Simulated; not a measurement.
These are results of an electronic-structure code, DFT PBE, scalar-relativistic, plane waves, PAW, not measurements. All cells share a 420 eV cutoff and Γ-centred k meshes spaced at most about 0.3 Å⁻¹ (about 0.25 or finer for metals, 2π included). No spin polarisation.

All energies are static (0 K, no zero-point motion).

Compare these two cells of GaBiTe2Se, each relaxed at this level.

A.

Space group P3m1 (No. 156). a = 4.076 Å, b = 4.076 Å, c = 10.536 Å, α = 90.00°, β = 90.00°, γ = 120.00°
```csv
atom,site,symmetry,x,y,z
Ga,1a,3m.,0.0000,0.0000,0.5768
Bi,1c,3m.,0.6667,0.3333,0.9951
Te,1a,3m.,0.0000,0.0000,0.1798
Te,1b,3m.,0.3333,0.6667,0.7896
Se,1b,3m.,0.3333,0.6667,0.4588
```

B.

Space group P4/mmm (No. 123). a = 4.110 Å, b = 4.110 Å, c = 9.547 Å, α = 90.00°, β = 90.00°, γ = 90.00°
```json
{"atom": "Ga", "site": "1b", "symmetry": "4/mmm", "x": "0.0000", "y": "0.0000", "z": "0.5000"}
{"atom": "Bi", "site": "1a", "symmetry": "4/mmm", "x": "0.0000", "y": "0.0000", "z": "0.0000"}
{"atom": "Te", "site": "2h", "symmetry": "4mm", "x": "0.5000", "y": "0.5000", "z": "0.3540"}
{"atom": "Se", "site": "1c", "symmetry": "4/mmm", "x": "0.5000", "y": "0.5000", "z": "0.0000"}
```

Task: Which is lower in energy, and by how much?

Result: A is lower, by 199 meV/atom. A has space group P3m1 (No. 156), 30.3 Å³/atom and no gap on its mesh; B has space group P4/mmm (No. 123), 32.2 Å³/atom and no gap. Counting Se or Te atoms around Bi and Ga (for each partner element, those within 1.25 times its shortest distance or 1.15 times the sum of covalent radii, where it is the nearest in units of that sum or under 1.3; a plus sign parts groups by distance over the sum of covalent radii; the shortest distance is added where it exceeds 1.18 times the sum of covalent radii), A has Ga 3+3, Bi 6 and B has Ga 8 from 3.2 Å, Bi 4. B holds Te–Te pairs (shortest 2.79 Å); in A the shortest Te–Te distance is 4.08 Å. In A, around Ga lie 3 Se at 2.66 Å and 3 Te at 3.25 Å; around Bi lie 6 Te at 3.05–3.20 Å; Te on its first site has 3 Bi at 3.05 Å; Se is surrounded by 3 Ga at 2.66 Å and 1 Te at 3.49 Å; 1 more site not described. In B, Ga has 8 Te at 3.22 Å; Bi has 4 Se at 2.91 Å; Te has 1 Te at 2.79 Å, 4 Ga at 3.22 Å and 1 Se at 3.38 Å; Se is surrounded by 4 Bi at 2.91 Å and 2 Te at 3.38 Å. Both come from invented guesses.

No dispersion correction is applied, so the spacing and binding between layers, chains or molecules are poorly described (P3m1, P4/mmm), and this can change margins and order among such cells. These runs have no spin–orbit coupling, which can matter for Bi and Te. Cells relaxed within their symmetry can be saddle points.
